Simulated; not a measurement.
Molecular dynamics on a 2×2×1 supercell (16 atoms) of MgZnTe2 (ordering on zincblende), relaxed with r2SCAN. Forces come from PBEsol: a Langevin thermostat at fixed volume, 1700 K, steps of 1.5 fs. Classical nuclei, no spin polarisation; a few dozen steps show the first response, not equilibrium. The structure comes from a prototype and may be hypothetical.

```yaml
crystal:
  lattice:
    - [8.8654298185, 0.0, 0.0]
    - [0.0, 8.8654298185, 0.0]
    - [0.0, 0.0, 6.3419944504]
  atoms:
    - { symbol: Mg, position: [0.0, 0.0, 0.0] }
    - { symbol: Te, position: [0.0, 0.25, 0.2649432022] }
    - { symbol: Zn, position: [0.25, 0.25, 0.5] }
    - { symbol: Te, position: [0.25, 0.0, 0.7350567978] }
    - { symbol: Mg, position: [0.0, 0.5, 0.0] }
    - { symbol: Te, position: [0.0, 0.75, 0.2649432022] }
    - { symbol: Zn, position: [0.25, 0.75, 0.5] }
    - { symbol: Te, position: [0.25, 0.5, 0.7350567978] }
    - { symbol: Mg, position: [0.5, 0.0, 0.0] }
    - { symbol: Te, position: [0.5, 0.25, 0.2649432022] }
    - { symbol: Zn, position: [0.75, 0.25, 0.5] }
    - { symbol: Te, position: [0.75, 0.0, 0.7350567978] }
    - { symbol: Mg, position: [0.5, 0.5, 0.0] }
    - { symbol: Te, position: [0.5, 0.75, 0.2649432022] }
    - { symbol: Zn, position: [0.75, 0.75, 0.5] }
    - { symbol: Te, position: [0.75, 0.5, 0.7350567978] }
kpoints:
  mp_grid: { grid: [2, 2, 2] }
hamiltonian:
  xc: pbesol
scf:
  occupations: { method: fermi_dirac, width: 0.146 }
md:
  ensemble: nvt_langevin
  temperature: 1700
  timestep: 1.5
  n_steps: 20
  initial_velocities: maxwell_boltzmann
  seed: 9954
```

Run as `dft run input.yaml --threads 4 --pin off --max-ram 3686MiB --backend cpu --events-out ev --progress --plain --runs-dir out`.

**Question.** It ran on 4 threads of Arm Neoverse V1, on a shared host, load about 0.5 per core. About how long did it take, and what peak of host memory did it reach?

**Answer.** About 2.8 min, with a peak of 2 GiB.

```csv
step,t (fs),T (K),free energy F from step 0 (meV/atom),kinetic energy (meV/atom),largest force (eV/Å)
0,0,1594,0.0,206.0,0.09
1,1.5,1551,0.5,200.5,0.16
2,3,1480,1.7,191.3,0.26
3,4.5,1365,3.4,176.4,0.39
4,6,1412,5.8,182.5,0.52
5,7.5,1389,8.7,179.5,0.66
6,9,1285,12.2,166.1,0.82
7,10.5,1413,16.3,182.7,0.98
8,12,1370,21.1,177.1,1.15
9,13.5,1145,26.4,148.0,1.34
10,15,1218,32.0,157.5,1.52
11,16.5,1239,38.3,160.2,1.73
12,18,1191,45.2,154.0,1.95
13,19.5,1179,52.5,152.4,2.20
14,21,999,60.1,129.1,2.46
15,22.5,888,67.4,114.7,2.70
16,24,919,74.8,118.8,2.94
17,25.5,912,82.1,117.9,3.16
18,27,934,88.8,120.7,3.33
19,28.5,984,94.9,127.1,3.45
20,30,939,100.3,121.4,3.50
```

The temperature starts at 1594 K, is lowest at step 15 (888 K, 22.5 fs) and ends at 939 K. The thermostat hasn't had time to restore it. The atoms start on their lattice sites with kinetic energy alone, so much of it first passes into potential energy. By the last step the atoms have moved 0.20 Å in the root mean square, the drift of the whole cell taken out, 0.35 Å at most.

Positions (Å) and forces (eV/Å) at step 20:
```
Mg  -0.017   0.026  -0.143     0.712   0.145   0.966
Te  -0.146   2.276   1.795     0.567  -0.418  -0.181
Zn   2.228   2.078   3.190    -0.012   0.534  -0.433
Te   2.363  -0.007   4.715    -0.198  -0.535  -0.162
Mg   0.028   4.407  -0.032    -0.293  -0.144   0.326
Te  -0.040   6.615   1.681     0.505   0.320  -0.356
Zn   2.319   6.737   2.955    -0.737  -0.081   0.960
Te   2.231   4.369   4.755    -0.901   0.332  -1.490
Mg   4.505  -0.338   0.161     0.185   2.945  -1.889
Te   4.507   2.169   1.587    -0.340  -0.327   0.631
Zn   6.556   2.275   3.385    -0.037  -0.285  -0.674
Te   6.690   0.079   4.775    -0.868  -0.693  -0.818
Mg   4.377   4.169  -0.273     0.455   0.162   1.322
Te   4.453   6.656   1.626    -0.050  -2.863   1.120
Zn   6.606   6.570   2.960     0.261   0.239   0.974
Te   6.574   4.465   4.686     0.751   0.671  -0.298
```
